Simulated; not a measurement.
Run on hcp Hf (0001), 5 layers: DFT, PBE, all-electron LAPW, scalar-relativistic. This run: field of 0.1 V/Å along the normal.

The slab is cut from a bulk crystal relaxed on PAW files (its atoms may have been relaxed since).

Command: `dft run input.yaml --threads 2 --pin off --max-ram 4096MiB --backend cpu --events-out ev --progress --plain --runs-dir out` It took 65 s on 2 threads of Intel(R) Xeon(R) 6975P-C (Granite Rapids) (shared host), peak memory 0.91 GiB.

```yaml
crystal:
  lattice:
    - [3.2032284315, 0.0, 0.0]
    - [-1.6016142158, 2.7740771958, 0.0]
    - [0.0, 0.0, 26.1459]
  atoms:
    - { symbol: Hf, position: [0.0, 0.0, 0.3100409766] }
    - { symbol: Hf, position: [0.3333333333, 0.6666666667, 0.4010673952] }
    - { symbol: Hf, position: [0.0, 0.0, 0.4999999953] }
    - { symbol: Hf, position: [0.3333333333, 0.6666666667, 0.5989326157] }
    - { symbol: Hf, position: [0.0, 0.0, 0.689959017] }
kpoints:
  mp_grid: { grid: [12, 12, 1] }
scf:
  occupations: { method: fermi_dirac, width: 0.1 }
hamiltonian:
  xc: pbe
  pseudopotentials: { kind: all_electron, lapw: { basis_error: 0.001 } }
output:
  forces: true
  stress: true
  eigenvalues: true
efield:
  axis: 3
  amplitude: 0.1
  dipole_correction: true
```

Output:

```
LAPW: plane waves up to 7.841 Å⁻¹, error target 1.0e-3 eV per atom; small_component_spin mean_spin; Hf in spheres of 1.507 Å, 36 of its electrons in bands, Dirac shells [] (how accurate: hamiltonian.pseudopotentials.lapw.basis_error, Limitations)
Engine: dft
Pseudopotentials: kind: all_electron
Pseudopotential: Hf, LAPW, valence charge 36, lapw/all_electron/scalar/gaussian/Hf, Koelling and Harmon's equation, gaussian nucleus
Functional definition: PBE
  parameter kappa = 0.804
  parameter beta = 0.06672455060314922
  exchange = pbe_x(kappa = kappa, mu = beta*pi^2/3)
  correlation = pbe_c(beta = beta)
Crystal: 5 atoms, lattice volume = 232.333 Å³
Basis set: ecut = 234.23761035807175 eV, 1817 PW (Γ), exchange–correlation at level 2
Bands: 108, of which v1, the nominal top of the filled ones, is band 90 counted from 1 (89 counted from 0)
Symmetry: 6 space group operations
k-points: 19 of 144 (time reversal used)
Non-local potential: Hf, projectors of the file, none
Initial density: superposition of atomic densities (neutral atoms: chi_scale 0, normalization atom, screened)
Initial wavefunctions: plane waves of lowest kinetic energy (no species holds an atomic orbital)
Functional: x = pbe(κ = 0.804, μ = 0.2195149727645171), c = pbe(β = 0.06672455060314922)
iter 1 solved again at ethr=2.50e-2 eV; its pass at ethr=1.00e-1 eV (dr2=4.50e1 eV) is discarded
SCF iter   1: F=—  HF=-2051251.980169 eV  |F-HF|=—  |Δ(HF+E_count)|=         —  Δρ=2.96e-2  dr2=4.50e1  ethr=2.50e-2  p=0.066 e·Å  D=5.16e-2 V/Å  ΔV_dip=-1.35 eV  dr2_dipole=3.48e-4  V_vac-E_F(+/−)=7.17/6.24 eV  ⟨swp⟩=2.0  Hψ=12825  notcnv=0
efield: sawtooth ramp at fractional position 0.9500 (placed from the atoms, in the widest stretch of the axis that holds none; the zero of the levels goes with the place), width 0.1000; the density the first Hamiltonian is built on has a dipole p = 0.066 e·Å; the dipole correction subtracts the counter field D = 5.16e-2 V/Å, which shifts the + side's vacuum level by -1.35 eV against the − side's; the planar-averaged density in the ramp window peaks in size at 4.5e-6 e/Å³
preconditioner: auto → LDOS  [metal: Δε(μ)=0.059 eV  Ē_g=17.488 eV  σ=0.100 eV  W_gap=0.15  n_scr=86 (ndim 8)  ℏωp=26.7 eV  f_vac=0.491  D(μ)=5.88/eV (n_scr^D=16)  β→1.0]
SCF iter   2: F=—  HF=-2051251.155462 eV  |F-HF|=—  |Δ(HF+E_count)|=   8.25e-1  Δρ=2.59e-2  dr2=2.79e1  ethr=2.50e-2  p=0.072 e·Å  D=5.59e-2 V/Å  ΔV_dip=-1.46 eV  dr2_dipole=2.32e-2  V_vac-E_F(+/−)=3.63/2.82 eV  ⟨swp⟩=2.7  Hψ=6070  notcnv=0
iter 3 solved again at ethr=1.52e-4 eV; its pass at ethr=1.55e-2 eV (dr2=2.73e-1 eV) is discarded
SCF iter   3: F=—  HF=-2051249.397393 eV  |F-HF|=—  |Δ(HF+E_count)|=    1.76e0  Δρ=5.54e-3  dr2=2.74e-1  ethr=1.52e-4  p=0.070 e·Å  D=5.43e-2 V/Å  ΔV_dip=-1.42 eV  dr2_dipole=3.88e-4  V_vac-E_F(+/−)=4.96/4.10 eV  ⟨swp⟩=2.0  Hψ=10266  notcnv=0
SCF iter   4: F=—  HF=-2051249.418081 eV  |F-HF|=—  |Δ(HF+E_count)|=         —  Δρ=2.51e-3  dr2=1.97e-2  ethr=1.52e-4  p=0.071 e·Å  D=5.50e-2 V/Å  ΔV_dip=-1.44 eV  dr2_dipole=1.36e-4  V_vac-E_F(+/−)=4.92/4.08 eV  ⟨swp⟩=2.0  Hψ=6251  notcnv=0
the basis was enlarged: its passes take 1.4 MiB over the memory plan, 2 of 2 planned eigensolver slots
SCF iter   5: F=—  HF=-2051249.405457 eV  |F-HF|=—  |Δ(HF+E_count)|=   1.26e-2  Δρ=1.46e-3  dr2=3.92e-2  ethr=1.10e-5  p=0.071 e·Å  D=5.54e-2 V/Å  ΔV_dip=-1.45 eV  dr2_dipole=2.22e-6  V_vac-E_F(+/−)=4.80/3.97 eV  ⟨swp⟩=2.8  Hψ=6284  notcnv=0
SCF iter   6: F=—  HF=-2051249.403295 eV  |F-HF|=—  |Δ(HF+E_count)|=   2.16e-3  Δρ=5.23e-4  dr2=4.96e-3  ethr=1.10e-5  p=0.071 e·Å  D=5.56e-2 V/Å  ΔV_dip=-1.45 eV  dr2_dipole=3.83e-6  V_vac-E_F(+/−)=4.78/3.96 eV  ⟨swp⟩=2.1  Hψ=6232  notcnv=0
SCF iter   7: F=—  HF=-2051249.403318 eV  |F-HF|=—  |Δ(HF+E_count)|=   2.33e-5  Δρ=1.50e-4  dr2=2.94e-4  ethr=2.76e-6  p=0.072 e·Å  D=5.58e-2 V/Å  ΔV_dip=-1.46 eV  dr2_dipole=4.81e-7  V_vac-E_F(+/−)=4.77/3.95 eV  ⟨swp⟩=2.0  Hψ=6231  notcnv=0
SCF iter   8: F=—  HF=-2051249.403335 eV  |F-HF|=—  |Δ(HF+E_count)|=   1.67e-5  Δρ=6.14e-5  dr2=5.83e-5  ethr=1.64e-7  p=0.072 e·Å  D=5.59e-2 V/Å  ΔV_dip=-1.46 eV  dr2_dipole=4.32e-9  V_vac-E_F(+/−)=4.74/3.93 eV  ⟨swp⟩=3.0  Hψ=6304  notcnv=0
SCF iter   9: F=—  HF=-2051249.403338 eV  |F-HF|=—  |Δ(HF+E_count)|=   2.89e-6  Δρ=2.05e-5  dr2=4.47e-6  ethr=3.24e-8  p=0.072 e·Å  D=5.60e-2 V/Å  ΔV_dip=-1.46 eV  dr2_dipole=3.05e-8  V_vac-E_F(+/−)=4.73/3.92 eV  ⟨swp⟩=3.0  Hψ=6477  notcnv=0
[... lines left out ...]
Fermi energy:    7.571157 eV
Dipole field:    D = 0.056039 V/Å  (p = 0.071951 e·Å, saw-weighted, corrected)
Work function:   not extracted (applied field tilts the vacuum); planar V_es + V_field profile in the machine report
Levels:          The Fermi level and band energies are counted from a zero that moves with the ramp; work functions are not
--- Per-component energies (eV) ---
  E_band       = -11110.234536
  E_kinetic    = 2282390.815447
  E_xc         = -42073.329569
  E_efield     = -0.005177  (sawtooth field / dipole correction)
  E_electrostatic = -4291566.682063  (all electrons and nuclei)
  E_smearing   = -0.201977  (= −TS)
  E_closure    = 0.000000  (closes the sum)
  E_atoms      = -2051214.605150  (free atoms, spherical and without spin; not in F)
  Σ components = -2051249.403339   (vs F -2051249.403339, Δ=0.00e0)
  Basis errors (estimates in eV, not in F): energy 3.1e-4 per atom: plane waves 2.8e-4 (1.5e-4 summed), levels above the bands 2.1e-22, relativity 7.1e-8, radial functions 3.5e-5, core shells 5.5e-7; eigenvalues (radial functions only) 5.6e-7; not estimated: angular momenta, meshes, grids; target (lapw.basis_error) 1.0e-3; muffin-tin radii Hf 1.507 Å
--- Forces (eV/Å), atoms counted from 1 ---
  atom   1  Hf    -0.00000000    -0.00000000    -0.00229520
  atom   2  Hf     0.00000000     0.00000000    -0.00086319
  atom   3  Hf    -0.00000000    -0.00000000    -0.00190134
  atom   4  Hf     0.00000000     0.00000000     0.00625494
  atom   5  Hf    -0.00000000    -0.00000000    -0.00121698
  max |Σ_I F_I| component: 2.18e-5 eV/Å
--- Stress (GPa, compression-positive) ---
       -0.865909      -0.000000       0.000000
       -0.000000      -0.865909       0.000000
        0.000000       0.000000       0.018899
  P = ⅓ Tr σ = -0.5710 GPa (-5.710 kbar)
--- Band table (eV; the first three rows and the last of 19) ---
  k-point 0: bands = ["-193.9976", "-193.9936", "-193.9934", "-193.9934", "-193.9898", "-193.9898", "-193.9637", "-193.9637", "-193.9607", "-193.9607", "-193.7422", "-193.7422", "-193.7356", "-193.7120", "-193.7120", "-193.6174", "-193.6174", "-193.6164", "-193.6164", "-193.6144", "-193.6134", "-193.6014", "-193.6014", "-193.6003", "-193.6003", "-54.5271", "-54.5237", "-54.2813", "-54.1614", "-54.1577", "-23.4742", "-23.4343", "-23.1310", "-22.8808", "-22.8808", "-22.8782", "-22.8782", "-22.7467", "-22.6491", "-22.6491", "-22.6007", "-22.5494", "-22.5494", "-22.5354", "-22.5354", "-4.5211", "-4.5171", "-4.4918", "-4.4918", "-4.4913", "-4.4885", "-4.4883", "-4.4883", "-4.4875", "-4.4875", "-4.4837", "-4.4837", "-4.4149", "-4.4121", "-4.2625", "-4.2470", "-4.2470", "-4.2439", "-4.2355", "-4.2355", "-4.1656", "-4.1416", "-4.1395", "-4.1325", "-4.1308", "-4.1241", "-4.1241", "-4.1209", "-4.1209", "-4.1052", "-4.1052", "-4.1039", "-4.1039", "-4.0632", "-4.0620", "0.5549", "1.2309", "2.3218", "3.3068", "3.8252", "7.3221", "7.5315", "8.0454", "8.0621", "8.5885", "8.5885", "8.6819", "8.6819", "8.7117", "8.7117", "8.9138", "8.9730", "8.9730", "9.1134", "9.4264", "9.4264", "10.6160", "10.6160", "11.3282", "11.3282", "11.4504", "11.9789", "12.2674"]
  k-point 1: bands = ["-193.9976", "-193.9936", "-193.9934", "-193.9934", "-193.9898", "-193.9898", "-193.9637", "-193.9637", "-193.9607", "-193.9607", "-193.7422", "-193.7422", "-193.7356", "-193.7120", "-193.7120", "-193.6174", "-193.6174", "-193.6164", "-193.6164", "-193.6144", "-193.6134", "-193.6014", "-193.6014", "-193.6003", "-193.6003", "-54.5246", "-54.5212", "-54.2788", "-54.1592", "-54.1557", "-23.4612", "-23.4255", "-23.1319", "-22.9282", "-22.9184", "-22.8905", "-22.8879", "-22.7542", "-22.6726", "-22.6592", "-22.6068", "-22.5770", "-22.5683", "-22.5574", "-22.5420", "-4.5197", "-4.5156", "-4.4923", "-4.4905", "-4.4896", "-4.4888", "-4.4880", "-4.4878", "-4.4870", "-4.4859", "-4.4850", "-4.4840", "-4.4188", "-4.4160", "-4.2610", "-4.2473", "-4.2455", "-4.2407", "-4.2374", "-4.2358", "-4.1695", "-4.1384", "-4.1364", "-4.1312", "-4.1296", "-4.1242", "-4.1226", "-4.1214", "-4.1196", "-4.1075", "-4.1062", "-4.1056", "-4.1044", "-4.0671", "-4.0659", "0.7601", "1.4314", "2.5160", "3.5087", "4.0341", "7.1952", "7.5125", "7.8061", "7.8988", "8.3878", "8.3954", "8.6012", "8.7525", "8.7776", "8.8079", "8.9100", "8.9415", "9.1020", "9.1066", "9.4555", "9.5985", "10.4152", "10.4804", "11.1894", "11.2463", "11.5990", "12.0383", "12.2239"]
  k-point 2: bands = ["-193.9976", "-193.9936", "-193.9934", "-193.9934", "-193.9898", "-193.9898", "-193.9637", "-193.9637", "-193.9607", "-193.9607", "-193.7422", "-193.7422", "-193.7356", "-193.7120", "-193.7120", "-193.6174", "-193.6174", "-193.6164", "-193.6164", "-193.6144", "-193.6134", "-193.6014", "-193.6014", "-193.6003", "-193.6003", "-54.5179", "-54.5145", "-54.2719", "-54.1531", "-54.1502", "-23.4264", "-23.4027", "-23.1436", "-23.0435", "-23.0137", "-22.9168", "-22.9142", "-22.8262", "-22.7169", "-22.6866", "-22.6691", "-22.6389", "-22.6061", "-22.5793", "-22.5603", "-4.5160", "-4.5120", "-4.4962", "-4.4924", "-4.4917", "-4.4897", "-4.4882", "-4.4859", "-4.4859", "-4.4825", "-4.4790", "-4.4762", "-4.4290", "-4.4262", "-4.2580", "-4.2470", "-4.2431", "-4.2413", "-4.2370", "-4.2314", "-4.1799", "-4.1309", "-4.1287", "-4.1278", "-4.1271", "-4.1227", "-4.1212", "-4.1187", "-4.1161", "-4.1134", "-4.1121", "-4.1071", "-4.1062", "-4.0771", "-4.0759", "1.3432", "1.9935", "3.0479", "4.0543", "4.5973", "6.8287", "7.2173", "7.4406", "7.4526", "7.7765", "7.9705", "8.3618", "8.6040", "8.8357", "8.9824", "9.1188", "9.1589", "9.4014", "9.4666", "9.5862", "10.0883", "10.1225", "10.3369", "11.0730", "11.1771", "11.9613", "12.1493", "12.2438"]
  k-point 18: bands = ["-193.9976", "-193.9936", "-193.9934", "-193.9934", "-193.9898", "-193.9898", "-193.9637", "-193.9637", "-193.9607", "-193.9607", "-193.7422", "-193.7422", "-193.7356", "-193.7120", "-193.7120", "-193.6174", "-193.6174", "-193.6164", "-193.6164", "-193.6144", "-193.6134", "-193.6014", "-193.6014", "-193.6003", "-193.6003", "-54.4858", "-54.4824", "-54.2388", "-54.1246", "-54.1235", "-23.3298", "-23.3200", "-23.3093", "-23.2932", "-23.2860", "-23.2828", "-23.0728", "-23.0566", "-23.0280", "-22.9105", "-22.8672", "-22.8465", "-22.7420", "-22.7412", "-22.6747", "-4.5075", "-4.5065", "-4.5036", "-4.5026", "-4.4954", "-4.4913", "-4.4817", "-4.4816", "-4.4783", "-4.4782", "-4.4781", "-4.4753", "-4.4338", "-4.4310", "-4.2549", "-4.2521", "-4.2372", "-4.2365", "-4.2357", "-4.2294", "-4.1854", "-4.1283", "-4.1270", "-4.1267", "-4.1257", "-4.1257", "-4.1248", "-4.1162", "-4.1143", "-4.1139", "-4.1125", "-4.1095", "-4.1080", "-4.0828", "-4.0816", "5.6332", "5.8094", "5.8165", "5.8216", "5.9081", "6.1358", "6.2650", "6.4371", "6.4668", "7.4685", "7.6373", "7.6945", "7.7558", "7.7694", "7.9874", "8.1137", "9.6608", "10.1764", "11.3204", "11.5196", "11.5880", "12.4570", "12.6237", "12.8737", "12.9995", "13.2780", "13.3540", "13.6263"]
```

Next run (Ta in place of Hf in the outer layer), as changes to the input before:

```diff
   atoms:
-    - { symbol: Hf, position: [0.0, 0.0, 0.3100409766] }
+    - { symbol: Ta, position: [0.0, 0.0, 0.3100409766] }
   axis: 3
-  amplitude: 0.1
+  amplitude: 0
   dipole_correction: true
```

Command: `dft run input.yaml --threads 2 --pin off --max-ram 4096MiB --backend cpu --events-out ev --progress --plain --runs-dir out` It took 64 s on 2 threads of Intel(R) Xeon(R) 6975P-C (Granite Rapids) (shared host), peak memory 0.95 GiB.

Results part of the output:

```
SCF 1 converged in 13 iterations: F = -2065567.418756 eV  dr2 = 4.49e-8
SCF converged after 13 iterations
Free energy (F): -2065567.418756 eV
[... lines left out ...]
  k-point 1: bands = ["-209.8000", "-209.7958", "-209.7958", "-209.7453", "-209.7453", "-194.0979", "-194.0942", "-194.0942", "-194.0654", "-194.0654", "-193.8638", "-193.8638", "-193.8620", "-193.8601", "-193.8601", "-193.8492", "-193.8492", "-193.8408", "-193.8233", "-193.8233", "-193.7212", "-193.7212", "-193.7184", "-193.7041", "-193.7041", "-60.7638", "-54.6258", "-54.4204", "-54.3805", "-54.2615", "-27.3388", "-26.9866", "-26.9670", "-23.5488", "-23.3124", "-23.0374", "-22.9926", "-22.9851", "-22.8588", "-22.8344", "-22.7891", "-22.7559", "-22.7346", "-22.6781", "-22.6523", "-12.6754", "-12.6609", "-12.6602", "-12.6476", "-12.6470", "-12.6063", "-12.5799", "-4.6199", "-4.5933", "-4.5915", "-4.5905", "-4.5896", "-4.5884", "-4.5208", "-4.4042", "-4.3859", "-4.3786", "-4.3767", "-4.3686", "-4.3669", "-4.3596", "-4.3491", "-4.3456", "-4.3444", "-4.3335", "-4.3324", "-4.3300", "-4.2828", "-4.2401", "-4.2352", "-4.2267", "-4.2250", "-4.2115", "-4.2097", "-4.1693", "0.5993", "1.2503", "2.3513", "3.3346", "3.8792", "6.9652", "7.3246", "7.5616", "7.7083", "7.9167", "8.0281", "8.2453", "8.2717", "8.4886", "8.5202", "8.7022", "8.7249", "8.8566", "8.9176", "9.2459", "9.3981", "9.9739", "10.0054", "10.7720", "10.7950", "11.6929", "11.7987", "11.8354", "12.1510"]
  k-point 2: bands = ["-209.8000", "-209.7958", "-209.7958", "-209.7453", "-209.7453", "-194.0979", "-194.0942", "-194.0942", "-194.0654", "-194.0654", "-193.8638", "-193.8638", "-193.8620", "-193.8601", "-193.8601", "-193.8492", "-193.8492", "-193.8408", "-193.8233", "-193.8233", "-193.7212", "-193.7212", "-193.7184", "-193.7041", "-193.7041", "-60.7598", "-54.6192", "-54.4131", "-54.3748", "-54.2557", "-27.3288", "-27.0564", "-26.9836", "-23.5185", "-23.2974", "-23.1438", "-23.0236", "-23.0189", "-22.9432", "-22.8725", "-22.8614", "-22.7787", "-22.7606", "-22.7390", "-22.6721", "-12.6740", "-12.6631", "-12.6607", "-12.6477", "-12.6456", "-12.6029", "-12.5842", "-4.6163", "-4.5967", "-4.5927", "-4.5902", "-4.5870", "-4.5810", "-4.5310", "-4.3956", "-4.3842", "-4.3772", "-4.3730", "-4.3713", "-4.3657", "-4.3550", "-4.3482", "-4.3451", "-4.3421", "-4.3403", "-4.3387", "-4.3315", "-4.2928", "-4.2335", "-4.2310", "-4.2261", "-4.2212", "-4.2174", "-4.2114", "-4.1794", "1.1782", "1.8043", "2.8745", "3.8752", "4.4362", "6.5770", "6.9731", "7.1710", "7.2623", "7.4599", "7.7446", "8.0609", "8.3318", "8.4175", "8.6165", "8.8370", "8.8429", "9.1011", "9.2487", "9.2522", "9.7662", "9.8327", "10.0190", "10.7424", "10.7774", "11.7421", "11.8932", "12.1211", "12.5474"]
  k-point 18: bands = ["-209.8000", "-209.7958", "-209.7958", "-209.7453", "-209.7453", "-194.0979", "-194.0942", "-194.0942", "-194.0654", "-194.0654", "-193.8638", "-193.8638", "-193.8620", "-193.8601", "-193.8601", "-193.8492", "-193.8492", "-193.8408", "-193.8233", "-193.8233", "-193.7212", "-193.7212", "-193.7184", "-193.7041", "-193.7041", "-60.7410", "-54.5871", "-54.3777", "-54.3479", "-54.2281", "-27.2802", "-27.2256", "-27.2209", "-23.4293", "-23.4038", "-23.3878", "-23.2550", "-23.2343", "-23.2171", "-23.1179", "-23.0471", "-22.9878", "-22.9680", "-22.8699", "-22.8057", "-12.6682", "-12.6681", "-12.6668", "-12.6435", "-12.6435", "-12.6046", "-12.5863", "-4.6080", "-4.6069", "-4.5956", "-4.5827", "-4.5827", "-4.5802", "-4.5358", "-4.3919", "-4.3815", "-4.3743", "-4.3675", "-4.3672", "-4.3609", "-4.3566", "-4.3529", "-4.3464", "-4.3416", "-4.3405", "-4.3403", "-4.3371", "-4.2984", "-4.2311", "-4.2308", "-4.2291", "-4.2190", "-4.2174", "-4.2135", "-4.1850", "5.3449", "5.4663", "5.6284", "5.7007", "5.7656", "5.9670", "5.9794", "6.1324", "6.3511", "7.1364", "7.2177", "7.3831", "7.5425", "7.5559", "7.6627", "7.9525", "9.4633", "9.8918", "10.7052", "10.9616", "11.4539", "12.1983", "12.3030", "12.6128", "12.7877", "12.8319", "13.2042", "13.3791", "14.2208"]
```

Next run (Ta in place of Hf in the middle layer), as changes to the input before:

```diff
   atoms:
-    - { symbol: Ta, position: [0.0, 0.0, 0.3100409766] }
+    - { symbol: Hf, position: [0.0, 0.0, 0.3100409766] }
-    - { symbol: Hf, position: [0.0, 0.0, 0.4999999953] }
+    - { symbol: Ta, position: [0.0, 0.0, 0.4999999953] }
```

Results part of the output:

```
SCF 1 converged in 12 iterations: F = -2065567.634815 eV  dr2 = 3.37e-8
SCF converged after 12 iterations
Free energy (F): -2065567.634815 eV
[... lines left out ...]
  k-point 1: bands = ["-209.5286", "-209.5286", "-209.5051", "-209.5037", "-209.5037", "-194.0058", "-194.0058", "-194.0032", "-194.0032", "-194.0032", "-194.0032", "-193.9764", "-193.9764", "-193.9764", "-193.9764", "-193.6784", "-193.6784", "-193.6784", "-193.6784", "-193.6727", "-193.6727", "-193.6727", "-193.6727", "-193.6724", "-193.6724", "-60.5040", "-54.5355", "-54.5355", "-54.2253", "-54.2252", "-27.0062", "-26.7674", "-26.7477", "-23.4365", "-23.4330", "-22.9470", "-22.9462", "-22.9077", "-22.9076", "-22.7652", "-22.7532", "-22.6515", "-22.6512", "-22.6255", "-22.6251", "-12.3955", "-12.3949", "-12.3783", "-12.3780", "-12.3774", "-12.3747", "-12.3472", "-4.5277", "-4.5277", "-4.5032", "-4.5032", "-4.5020", "-4.5020", "-4.5013", "-4.5013", "-4.4983", "-4.4983", "-4.4967", "-4.4967", "-4.4330", "-4.4330", "-4.2125", "-4.2122", "-4.1903", "-4.1899", "-4.1881", "-4.1880", "-4.1870", "-4.1866", "-4.1678", "-4.1678", "-4.1660", "-4.1660", "-4.1416", "-4.1416", "0.6570", "1.4005", "2.3905", "3.4716", "3.8956", "7.1121", "7.2848", "7.5596", "7.8011", "7.8185", "8.1805", "8.2711", "8.4979", "8.5989", "8.7538", "8.8565", "8.9006", "8.9503", "9.0537", "9.1763", "9.2765", "9.9521", "9.9555", "11.1243", "11.1906", "11.7025", "11.7173", "11.7561", "12.0046"]
  k-point 2: bands = ["-209.5286", "-209.5286", "-209.5051", "-209.5037", "-209.5037", "-194.0058", "-194.0058", "-194.0032", "-194.0032", "-194.0032", "-194.0032", "-193.9764", "-193.9764", "-193.9764", "-193.9764", "-193.6784", "-193.6784", "-193.6784", "-193.6784", "-193.6727", "-193.6727", "-193.6727", "-193.6727", "-193.6724", "-193.6724", "-60.5000", "-54.5288", "-54.5288", "-54.2193", "-54.2193", "-26.9956", "-26.8374", "-26.7644", "-23.4121", "-23.4101", "-23.0623", "-23.0611", "-22.9344", "-22.9343", "-22.7778", "-22.7682", "-22.7237", "-22.7233", "-22.6469", "-22.6464", "-12.3957", "-12.3934", "-12.3803", "-12.3780", "-12.3768", "-12.3713", "-12.3514", "-4.5241", "-4.5241", "-4.5054", "-4.5054", "-4.5022", "-4.5022", "-4.4987", "-4.4987", "-4.4967", "-4.4967", "-4.4930", "-4.4930", "-4.4432", "-4.4432", "-4.2036", "-4.2033", "-4.1913", "-4.1912", "-4.1842", "-4.1838", "-4.1830", "-4.1827", "-4.1737", "-4.1736", "-4.1683", "-4.1682", "-4.1512", "-4.1512", "1.2277", "1.9621", "2.9194", "4.0127", "4.4477", "6.7000", "6.9831", "7.2630", "7.3818", "7.3921", "7.8674", "8.1323", "8.5199", "8.6152", "8.7611", "8.7696", "8.8630", "9.3159", "9.3331", "9.3825", "9.6975", "9.8879", "9.9985", "10.9164", "11.0929", "11.7413", "11.7999", "12.0873", "12.4008"]
  k-point 18: bands = ["-209.5286", "-209.5286", "-209.5051", "-209.5037", "-209.5037", "-194.0058", "-194.0058", "-194.0032", "-194.0032", "-194.0032", "-194.0032", "-193.9764", "-193.9764", "-193.9764", "-193.9764", "-193.6784", "-193.6784", "-193.6784", "-193.6784", "-193.6727", "-193.6727", "-193.6727", "-193.6727", "-193.6724", "-193.6724", "-60.4811", "-54.4964", "-54.4964", "-54.1907", "-54.1907", "-27.0067", "-27.0025", "-26.9448", "-23.3391", "-23.3385", "-23.3138", "-23.3121", "-23.3056", "-23.3054", "-22.9740", "-22.9725", "-22.8989", "-22.8946", "-22.7731", "-22.7685", "-12.3913", "-12.3911", "-12.3855", "-12.3853", "-12.3721", "-12.3700", "-12.3545", "-4.5161", "-4.5161", "-4.5150", "-4.5150", "-4.5032", "-4.5032", "-4.4926", "-4.4926", "-4.4925", "-4.4925", "-4.4924", "-4.4924", "-4.4478", "-4.4478", "-4.2015", "-4.2014", "-4.1875", "-4.1866", "-4.1864", "-4.1856", "-4.1808", "-4.1797", "-4.1787", "-4.1785", "-4.1671", "-4.1667", "-4.1574", "-4.1573", "5.4935", "5.6291", "5.6352", "5.6589", "5.7764", "6.0156", "6.0311", "6.4095", "6.4328", "7.1768", "7.3781", "7.6146", "7.7187", "7.7372", "7.9260", "7.9802", "9.2389", "9.8665", "11.2072", "11.4794", "11.5663", "11.5706", "12.1308", "12.6823", "12.7720", "12.9480", "13.3248", "13.3668", "14.1154"]
```

Spin–orbit coupling is left out, which matters for the heavy atoms.
